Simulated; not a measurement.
# YSi (CrB type): how the settings move a single-point run

Question: which choices in the input matter for YSi (CrB type)?

Method: reference: DFT PBE, scalar-relativistic, plane waves, PAW.

1 further run of the same task is left out (it didn't finish).

### Step 1. The structure to begin with

It takes space group Cmcm (No. 63, orthorhombic). Conventional cell: a = 4.282 Å, b = 10.572 Å, c = 3.833 Å, α = 90.00°, β = 90.00°, γ = 90.00°. Y (site symmetry m2m) has 7 Si at 2.95 to 3.13 Å as nearest neighbours. Around Si (site symmetry m2m) lie 2 Si at 2.50 Å and 7 Y at 2.95 to 3.13 Å.

Structure file:

```
Y Si
1.0
     2.14082   -5.28607    0.00000
     2.14082    5.28607    0.00000
     0.00000    0.00000    3.83314
Y Si
2 2
Direct
  0.85939 0.14061 0.25000
  0.14061 0.85939 0.75000
  0.57594 0.42406 0.25000
  0.42406 0.57594 0.75000
```

### Step 2. Reference

Contents of input.yaml:

```yaml
crystal:
  lattice:
    - [2.1408192756, -5.2860695022, 0.0]
    - [2.1408192756, 5.2860695022, 0.0]
    - [0.0, 0.0, 3.8331401313]
  atoms:
    - { symbol: "Y", position: [0.859393591, 0.140606409, 0.25] }
    - { symbol: "Y", position: [0.140606409, 0.859393591, 0.75] }
    - { symbol: Si, position: [0.5759420403, 0.4240579597, 0.25] }
    - { symbol: Si, position: [0.4240579597, 0.5759420403, 0.75] }
basis:
  ecutwfc: 420
  ecutrho_ratio: 4
kpoints:
  mp_grid: { grid: [10, 10, 8] }
  band_path:
    path:
      - [[0.0, 0.0, 0.0], [-0.5, 0.5, 0.0], [-0.29100476, 0.70899524, 0.0]]
      - [[0.29100476, 0.29100476, 0.0], [0.0, 0.0, 0.0], [0.0, 0.0, 0.5], [0.29100476, 0.29100476, 0.5]]
      - [[-0.29100476, 0.70899524, 0.5], [-0.5, 0.5, 0.5], [-0.5, 0.5, 0.0]]
      - [[0.0, 0.0, 0.0], [0.0, 0.5, 0.0], [0.0, 0.5, 0.5], [0.0, 0.0, 0.5], [-0.5, 0.5, 0.5]]
    npoints: 14
hamiltonian:
  xc: pbe
scf:
  occupations: { method: gaussian, width: 0.05 }
  n_extra_bands: 15
output:
  forces: true
  stress: true
  eigenvalues: true
  populations: true
  dos: { projected: true, de: 0.02, nscf_kmesh: { grid: [15, 15, 12] } }
  bader: true
  write_density: true
  write_potential: true
  elf: true
  volumetric_format: npy
```

On the command line:

```
$ dft run input.yaml --threads 2 --pin off --max-ram 2662MiB --backend cpu --events-out ev --progress --plain --runs-dir out
```

Excerpt of the output:

```text
[...]
Basis set: ecut = 420 eV, 1711 PW (Γ), exchange–correlation on 80×80×54 points (8 copies of the dense FFT grid, shifted against one another)
[...]
k-points: 155 of 800
[...]
SCF iter   1: F=—  HF=-8972.408909 eV  |F-HF|=—  |Δ(HF+E_count)|=         —  Δρ=2.25e-3  dr2=7.18e-3  ethr=1.77e-3  ⟨swp⟩=5.1  Hψ=21314  notcnv=0  defer=310
preconditioner: auto → Kerker (q_TF=auto, 2.286 Å⁻¹)  [metal: Δε(μ)=0.020 eV  Ē_g=8.594 eV  σ=0.050 eV  W_gap=0.22  n_scr=20 (ndim 8)  ℏωp=14.9 eV  f_vac=0.000  D(μ)=1.66/eV (n_scr^D=8)]
SCF iter   2: F=—  HF=-8972.407685 eV  |F-HF|=—  |Δ(HF+E_count)|=   1.22e-3  Δρ=1.37e-3  dr2=2.68e-3  ethr=2.39e-5  ⟨swp⟩=1.9  Hψ=6821  notcnv=0  defer=907
[...]
SCF iter   5: F=—  HF=-8972.407434 eV  |F-HF|=—  |Δ(HF+E_count)|=   1.81e-6  Δρ=1.63e-5  dr2=4.23e-7  ethr=5.57e-8  ⟨swp⟩=2.3  Hψ=4420  notcnv=0  defer=907
SCF iter   6: F=-8972.407433 eV  HF=-8972.407433 eV  |F-HF|=9.46e-11  |Δ(HF+E_count)|=   6.43e-8  Δρ=2.52e-6  dr2=5.28e-9  ethr=3.33e-10  ⟨swp⟩=12.8  Hψ=31578  notcnv=0
[...]
SCF converged after 6 iterations
Free energy (F): -8972.407433 eV
[...]
E sigma→0 (E₀):  -8972.406331 eV
[...]
Fermi energy:    10.519292 eV
[...]
  P = ⅓ Tr σ = 0.0000 GPa (0.000 kbar)
[...]
```

Wall time 44 s (2 threads of Arm Neoverse V2, shared host); peak memory 0.85 GiB.

### Step 3. Variant: preconditioner ldos, chi_scale 0.1

Contents of input.yaml:

```yaml
crystal:
  lattice:
    - [2.1408192756, -5.2860695022, 0.0]
    - [2.1408192756, 5.2860695022, 0.0]
    - [0.0, 0.0, 3.8331401313]
  atoms:
    - { symbol: "Y", position: [0.859393591, 0.140606409, 0.25] }
    - { symbol: "Y", position: [0.140606409, 0.859393591, 0.75] }
    - { symbol: Si, position: [0.5759420403, 0.4240579597, 0.25] }
    - { symbol: Si, position: [0.4240579597, 0.5759420403, 0.75] }
basis:
  ecutwfc: 420
  ecutrho_ratio: 4
kpoints:
  mp_grid: { grid: [10, 10, 8] }
hamiltonian:
  xc: pbe
scf:
  occupations: { method: gaussian, width: 0.05 }
  mixing: { preconditioner: ldos }
  initial_density: { chi_scale: 0.1 }
output:
  forces: true
  stress: true
```

On the command line:

```
$ dft run input.yaml --threads 2 --pin off --max-ram 2662MiB --backend cpu --events-out ev --progress --plain --runs-dir out
```

Standard output, cut to the lines that bear on the results:

```text
Warning: RAYON_NUM_THREADS=2 ignored (pool sized by the plan → 2); use --threads N
[...]
Pseudopotentials: kind: paw
Pseudopotential: Y, paw, valence charge 11, recommended cutoff 420 eV (normal), Y.paw
Pseudopotential: Si, paw, valence charge 4, recommended cutoff 420 eV (normal), Si.paw
Functional definition: PBE
[...]
Crystal: 4 atoms, lattice volume = 86.756 Å³
Basis set: ecut = 420 eV, 1711 PW (Γ), exchange–correlation on 80×80×54 points (8 copies of the dense FFT grid, shifted against one another)
Bands: 19, of which v1, the nominal top of the filled ones, is band 15 counted from 1 (14 counted from 0)
Symmetry: 8 space group operations
Space group: Cmcm (ITA 63), of the structure as read, at distance tolerance 4.4e-5 Å
k-points: 155 of 800
[...]
SCF iter   1: F=—  HF=-8972.463912 eV  |F-HF|=—  |Δ(HF+E_count)|=         —  Δρ=1.99e-2  dr2=3.06e-1  ethr=3.10e-3  ⟨swp⟩=6.0  Hψ=15243  notcnv=0
[...]
SCF iter   8: F=-8972.407433 eV  HF=-8972.407433 eV  |F-HF|=1.36e-10  |Δ(HF+E_count)|=   1.06e-8  Δρ=7.39e-7  dr2=3.46e-10  ethr=1.55e-10  ⟨swp⟩=2.0  Hψ=10599  notcnv=0
[...]
SCF converged after 8 iterations
Free energy (F): -8972.407433 eV
[...]
E sigma→0 (E₀):  -8972.406331 eV
Entropy (-TS):   -0.002204 eV (-0.551 meV/atom)
Fermi energy:    10.519287 eV
[...]
--- Forces (eV/Å), atoms counted from 1 ---
  atom   1  Y      0.00000000    -0.00037926    -0.00000000
  atom   2  Y      0.00000000     0.00037926     0.00000000
  atom   3  Si     0.00000000    -0.00036226    -0.00000000
  atom   4  Si     0.00000000     0.00036226     0.00000000
[...]
--- Stress (GPa, compression-positive) ---
        0.009025      -0.000000       0.000000
       -0.000000      -0.002161       0.000000
        0.000000       0.000000      -0.006876
  P = ⅓ Tr σ = -0.0000 GPa (-0.000 kbar)
```

It took 7.6 s on 2 threads of Arm Neoverse V2, shared host; peak memory 0.48 GiB.

Same state: the changed mixing and start leaves the energy within 0.5 meV/atom.

### Step 4. Changing settings: symmetry.detect false, dispersion d3bj

Contents of input.yaml:

```yaml
crystal:
  lattice:
    - [2.1408192756, -5.2860695022, 0.0]
    - [2.1408192756, 5.2860695022, 0.0]
    - [0.0, 0.0, 3.8331401313]
  atoms:
    - { symbol: "Y", position: [0.859393591, 0.140606409, 0.25] }
    - { symbol: "Y", position: [0.140606409, 0.859393591, 0.75] }
    - { symbol: Si, position: [0.5759420403, 0.4240579597, 0.25] }
    - { symbol: Si, position: [0.4240579597, 0.5759420403, 0.75] }
  symmetry: { detect: false }
basis:
  ecutwfc: 420
  ecutrho_ratio: 4
kpoints:
  mp_grid: { grid: [10, 10, 8] }
hamiltonian:
  xc: pbe
  dispersion: d3bj
scf:
  occupations: { method: gaussian, width: 0.05 }
output:
  forces: true
  stress: true
```

On the command line:

```
$ dft run input.yaml --threads 2 --pin off --max-ram 2662MiB --backend cpu --events-out ev --progress --plain --runs-dir out
```

Standard output, cut to the lines that bear on the results:

```text
Warning: RAYON_NUM_THREADS=2 ignored (pool sized by the plan → 2); use --threads N
[...]
[... 4 set-up lines as earlier in the session ...]
[...]
Crystal: 4 atoms, lattice volume = 86.756 Å³
Basis set: ecut = 420 eV, 1711 PW (Γ), exchange–correlation on 80×80×54 points (8 copies of the dense FFT grid, shifted against one another)
Bands: 19, of which v1, the nominal top of the filled ones, is band 15 counted from 1 (14 counted from 0)
Symmetry: 1 space group operations
k-points: 404 of 800 (time reversal used)
[...]
SCF iter   1: F=—  HF=-8973.976550 eV  |F-HF|=—  |Δ(HF+E_count)|=         —  Δρ=2.25e-3  dr2=7.03e-3  ethr=1.77e-3  ⟨swp⟩=5.9  Hψ=40074  notcnv=0
[...]
SCF iter   6: F=-8973.974582 eV  HF=-8973.974582 eV  |F-HF|=7.55e-10  |Δ(HF+E_count)|=   3.08e-9  Δρ=2.77e-6  dr2=4.99e-9  ethr=3.33e-10  ⟨swp⟩=4.0  Hψ=24297  notcnv=0
[...]
SCF converged after 6 iterations
Free energy (F): -8973.974582 eV
[...]
E sigma→0 (E₀):  -8973.973480 eV
Entropy (-TS):   -0.002204 eV (-0.551 meV/atom)
Fermi energy:    10.519290 eV
[...]
--- Forces (eV/Å), atoms counted from 1 ---
  atom   1  Y      0.00000003     0.00735848    -0.00000037
  atom   2  Y     -0.00000009    -0.00735807     0.00000042
  atom   3  Si     0.00000005    -0.00820058    -0.00000022
  atom   4  Si     0.00000001     0.00820019     0.00000021
[...]
--- Stress (GPa, compression-positive) ---
       -2.941964       0.000001       0.000001
        0.000001      -2.995859      -0.000000
        0.000001      -0.000000      -3.021196
  P = ⅓ Tr σ = -2.9863 GPa (-29.863 kbar)
```

It took 24 s on 2 threads of Arm Neoverse V2, shared host; peak memory 0.78 GiB.

The energy moves by -391.8 meV/atom, nearly all of it the dispersion term itself (-391.8 meV/atom); that offset belongs to the model and is no gain or loss of stability; the pressure goes from 0.0 to -3.0 GPa.

### Step 5. Changing settings: scf.algorithm direct_min

Contents of input.yaml:

```yaml
crystal:
  lattice:
    - [2.1408192756, -5.2860695022, 0.0]
    - [2.1408192756, 5.2860695022, 0.0]
    - [0.0, 0.0, 3.8331401313]
  atoms:
    - { symbol: "Y", position: [0.859393591, 0.140606409, 0.25] }
    - { symbol: "Y", position: [0.140606409, 0.859393591, 0.75] }
    - { symbol: Si, position: [0.5759420403, 0.4240579597, 0.25] }
    - { symbol: Si, position: [0.4240579597, 0.5759420403, 0.75] }
basis:
  ecutwfc: 420
  ecutrho_ratio: 4
kpoints:
  mp_grid: { grid: [10, 10, 8] }
hamiltonian:
  xc: pbe
scf:
  occupations: { method: gaussian, width: 0.05 }
  algorithm: direct_min
output:
  forces: true
  stress: true
```

On the command line:

```
$ dft run input.yaml --threads 2 --pin off --max-ram 2662MiB --backend cpu --events-out ev --progress --plain --runs-dir out
```

Standard output, cut to the lines that bear on the results:

```text
Warning: RAYON_NUM_THREADS=2 ignored (pool sized by the plan → 2); use --threads N
[...]
[... 4 set-up lines as earlier in the session ...]
[...]
Crystal: 4 atoms, lattice volume = 86.756 Å³
Basis set: ecut = 420 eV, 1711 PW (Γ), exchange–correlation on 80×80×54 points (8 copies of the dense FFT grid, shifted against one another)
Bands: 19, of which v1, the nominal top of the filled ones, is band 15 counted from 1 (14 counted from 0)
[... 2 set-up lines as earlier in the session ...]
k-points: 155 of 800
[...]
SCF iter   1: F=—  HF=-8972.407325 eV  |F-HF|=—  |Δ(HF+E_count)|=         —  Δρ=2.21e-3  dr2=6.35e-3  ethr=1.77e-3  ⟨swp⟩=7.6  Hψ=13390  notcnv=1
[...]
Free energy (F): -8972.407433 eV
[...]
E sigma→0 (E₀):  -8972.406331 eV
Entropy (-TS):   -0.002204 eV (-0.551 meV/atom)
Fermi energy:    10.519287 eV
[...]
--- Forces (eV/Å), atoms counted from 1 ---
  atom   1  Y      0.00000000    -0.00039051    -0.00000000
  atom   2  Y      0.00000000     0.00039051     0.00000000
  atom   3  Si     0.00000000    -0.00035248    -0.00000000
  atom   4  Si     0.00000000     0.00035248     0.00000000
[...]
--- Stress (GPa, compression-positive) ---
        0.008995      -0.000000       0.000000
       -0.000000      -0.002123       0.000000
        0.000000       0.000000      -0.006913
  P = ⅓ Tr σ = -0.0000 GPa (-0.000 kbar)
--- Band table (eV; the first three rows and the last of 155) ---
  k-point 0: bands = ["-31.7456", "-31.6862", "-11.9969", "-11.8181", "-11.7524", "-11.7418", "-11.5919", "-11.5786", "0.0968", "4.4878", "7.6799", "8.1377", "8.8417", "9.2388", "10.7016", "11.2445", "12.2663", "13.0729", "13.0811"]
[...]
```

Run time: 21 s. Hardware: 2 threads of Arm Neoverse V2, shared host; peak memory 0.76 GiB.

Energy and cycle count are those of the reference, so the change (solver) left the result and the number of cycles as they were.

### Step 6. Changing settings: ecutwfc 700 eV, xc_grid 4

Contents of input.yaml:

```yaml
crystal:
  lattice:
    - [2.1408192756, -5.2860695022, 0.0]
    - [2.1408192756, 5.2860695022, 0.0]
    - [0.0, 0.0, 3.8331401313]
  atoms:
    - { symbol: "Y", position: [0.859393591, 0.140606409, 0.25] }
    - { symbol: "Y", position: [0.140606409, 0.859393591, 0.75] }
    - { symbol: Si, position: [0.5759420403, 0.4240579597, 0.25] }
    - { symbol: Si, position: [0.4240579597, 0.5759420403, 0.75] }
basis:
  ecutwfc: "700 eV"
  ecutrho_ratio: 4
  xc_grid: 4
kpoints:
  mp_grid: { grid: [10, 10, 8] }
hamiltonian:
  xc: pbe
scf:
  occupations: { method: gaussian, width: 0.05 }
output:
  forces: true
  stress: true
  write_density: true
  write_potential: true
  elf: true
  volumetric_format: npy
```

On the command line:

```
$ dft run input.yaml --threads 2 --pin off --max-ram 2662MiB --backend cpu --events-out ev --progress --plain --runs-dir out
```

Standard output, cut to the lines that bear on the results:

```text
Warning: RAYON_NUM_THREADS=2 ignored (pool sized by the plan → 2); use --threads N
[...]
[... 4 set-up lines as earlier in the session ...]
[...]
Crystal: 4 atoms, lattice volume = 86.756 Å³
Basis set: ecut = 700 eV, 3655 PW (Γ), exchange–correlation on 200×200×144 points (64 copies of the dense FFT grid, shifted against one another)
Bands: 19, of which v1, the nominal top of the filled ones, is band 15 counted from 1 (14 counted from 0)
[... 2 set-up lines as earlier in the session ...]
k-points: 155 of 800
[...]
SCF iter   1: F=—  HF=-8972.410171 eV  |F-HF|=—  |Δ(HF+E_count)|=         —  Δρ=2.25e-3  dr2=7.06e-3  ethr=1.77e-3  ⟨swp⟩=6.0  Hψ=15531  notcnv=0
[...]
SCF converged after 6 iterations
Free energy (F): -8972.408395 eV
[...]
E sigma→0 (E₀):  -8972.407293 eV
Entropy (-TS):   -0.002205 eV (-0.551 meV/atom)
Fermi energy:    10.519257 eV
[...]
--- Forces (eV/Å), atoms counted from 1 ---
  atom   1  Y      0.00000000    -0.00055582    -0.00000000
  atom   2  Y      0.00000000     0.00055582     0.00000000
  atom   3  Si     0.00000000    -0.00022400    -0.00000000
  atom   4  Si     0.00000000     0.00022400     0.00000000
[...]
--- Stress (GPa, compression-positive) ---
        0.007606      -0.000000       0.000000
       -0.000000      -0.003521       0.000000
        0.000000       0.000000      -0.008030
  P = ⅓ Tr σ = -0.0013 GPa (-0.013 kbar)
--- Band table (eV; the first three rows and the last of 155) ---
  k-point 0: bands = ["-31.7456", "-31.6862", "-11.9969", "-11.8181", "-11.7523", "-11.7418", "-11.5919", "-11.5785", "0.0967", "4.4878", "7.6798", "8.1376", "8.8416", "9.2388", "10.7015", "11.2445", "12.2663", "13.0729", "13.0811"]
[...]
```

Run time: 15 s. Hardware: 2 threads of Arm Neoverse V2, shared host; peak memory 0.89 GiB.

Changing the cutoff and numerical grids hardly moves the energy: -0.2 meV/atom.

### Step 7. Comparison

| run | ending | energy change | pressure (GPa) | gap (eV) | force (eV/Å) | cycles | time |
| --- | --- | --- | --- | --- | --- | --- | --- |
| reference | converged | 0 | 0.0 | 0.00 | 0.00 | 6 | 44 s |
| 1: preconditioner ldos, chi_scale 0.1 | converged | 0.0 meV/atom | 0.0 | 0.00 | 0.00 | 8 | 7.6 s |
| 2: symmetry.detect false, dispersion d3bj | converged | -391.8 meV/atom (offset of the dispersion model) | -3.0 | 0.00 | 0.01 | 6 | 24 s |
| 3: scf.algorithm direct_min | converged | 0.0 meV/atom | 0.0 | 0.00 | 0.00 | 6 | 21 s |
| 4: ecutwfc 700 eV, xc_grid 4 | converged | -0.2 meV/atom | 0.0 | 0.00 | 0.00 | 6 | 15 s |

Times don't compare one to one where runs were asked for different outputs or read a saved state (see the inputs); cycles may leave out searches for a lower state.

Residual by cycle in the longest SCF loop of each run; runs are numbered as in the table. The quantity is the density residual dr2, in eV.

| cycle | reference | run 1 | run 2 | run 3 | run 4 |
| --- | --- | --- | --- | --- | --- |
| 1 | 0.00718 | 0.306 | 0.00703 | 0.00635 | 0.00706 |
| 2 | 0.00268 | 0.0604 | 0.00272 | 0.00187 | 0.00271 |
| 3 | 1.6e-4 | 0.0146 | 1.3e-4 | 6.1e-5 | 1.4e-4 |
| 4 | 1.7e-5 | 0.0016 | 1.5e-5 | 5.0e-6 | 1.6e-5 |
| 5 | 4.2e-7 | 1.5e-4 | 2.5e-7 | 3.1e-7 | 2.8e-7 |
| 6 | 5.3e-9 | 2.2e-6 | 5.0e-9 | 3.1e-9 | 5.2e-9 |
| 7 | - | 4.7e-8 | - | - | - |
| 8 | - | 3.5e-10 | - | - | - |

What this shows: Of the converged runs whose energies compare with the reference's, «ecutwfc 700 eV, xc_grid 4» moves the energy most (-0.2 meV/atom). The pressure spans -3.0 to 0.0 GPa over the reference and the converged variants.
